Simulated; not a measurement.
# Ga started on an Al site in wurtzite AlN, 96 atoms, charge 0

All numbers come from an electronic-structure code (PAW, plane waves, no spin–orbit coupling) at the single k point (¼, ¼, ¼) without its symmetry partners. The atoms were relaxed with PBEsol in a fixed cell; other functionals are single points on those atoms unless said otherwise. The valence top and gap of the host come from its small cell on a dense mesh, with the band extrema sought between the mesh points, lined up by the mean potential, PBEsol gap 4.09 eV, HSE06 gap 5.54 eV.

Cell: a = 9.341 Å, b = 10.787 Å, c = 9.967 Å, α = 90.00°, β = 90.00°, γ = 90.00°.

Nearest atoms after relaxation, from the placed atom (for vacancies from the middle of the vacant sites): N at 1.94 Å, N at 1.94 Å, N at 1.94 Å, N at 1.95 Å, Al at 3.08 Å, Al at 3.08 Å, Al at 3.08 Å, N at 3.09 Å.

Chemical potentials μ are those of reference phases of the elements at zero temperature by the same functional (the usual solids, diamond for C, grey Sn, and the molecules H2, N2, O2, F2, Cl2, Br2 and S8).

```tsv
functional	E(defect) − E(host) − Σ nμ + q·E_VBM (eV)	monopole (eV)	alignment (eV)	formation energy at E_F = VBM (eV)	moment (μB)	wall time, shared host
PBEsol	1.81	0.00	0.00	1.81	0 (no spin)	43 s on 7 threads of Neoverse-V2 (relaxation)
HSE06	1.92	0.00	0.00	1.92	0 (no spin)	6 min on 7 threads of Neoverse-V2
```

HSE06 one-electron levels near the gap (the ten most localised at most), from the host's valence top:

| level (eV) | spin | filling | atoms sharing it | element of the atom with most weight |
| --- | --- | --- | --- | --- |
| -0.28 | both | 2.00 | 57.4 | spread |
| -0.19 | both | 2.00 | 58.0 | spread |

All elements are taken at their own reference at once; growth conditions shift these energies, within the limits that competing phases set.

One k point and a cell of this size can leave errors of several tenths of an eV in such numbers.
